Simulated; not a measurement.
The elements of this relaxed trial crystal are hidden behind letters.

```
lattice vectors (Å)
   2.5198    1.4548    5.1299
  -2.5198    1.4548    5.1299
   0.0000   -2.9096    5.1299
fractional positions
X 0.4142 0.4142 0.4142
X 0.5858 0.5858 0.5858
Z 0.1620 0.1620 0.8180
Z 0.8380 0.1820 0.8380
Z 0.8180 0.1620 0.1620
Z 0.8380 0.8380 0.1820
Z 0.1820 0.8380 0.8380
Z 0.1620 0.8180 0.1620
```

All numbers below come from DFT PBE, scalar-relativistic, plane waves, PAW. The final run on the 8-atom cell used 420 eV, a Γ-centred 6×6×6 mesh, 0.10 eV smearing and no spin polarisation.

* Space group: R-3m (No. 166)
* Conventional cell: a = 5.040 Å, c = 15.390 Å
* Volume per atom: 14.10 Å³
* Density: 1.78 g/cm³
* Energy over the elements: +0.43 eV/atom
* Gap on the 6×6×6 mesh of the 8-atom cell: 0 eV (a metal)

Energies are uncorrected and count from the elements' standard states at the same level.

Problem. X is a p-block element of period 3 and Z is a p-block element of period 2. Which elements are they?

Solution. X = Si, Z = B, so the formula is SiB3. Density times volume gives a mean mass of 1.78 × 14.10/1.6605 = 15.1 u per atom, and this set has 15.1 u. Among the elements that the hints allow, noble gases aside, only these give it. Around Si lie 3 B at 1.98 Å; around B lie 4 B at 1.73–1.77 Å and 1 Si at 1.98 Å.

Symmetry constrained the relaxation, so the result can be a saddle point. Another cell of the same search, in R-3m, lies 133 meV/atom lower, so this cell isn't the stable form at this level.

Cost: 4 of the runs behind this (inputs of 8 to 16 atoms; 1 unconverged or failed) lasted 8.4 to 35 s of wall time each, on one thread of AMD EPYC 9R45 (Zen 5). Launch command: `dft run input.yaml --threads 1 --pin off --max-ram 2560MiB --backend cpu --events-out ev --progress --plain --runs-dir out`. The hosts were shared, and the program was a development build.
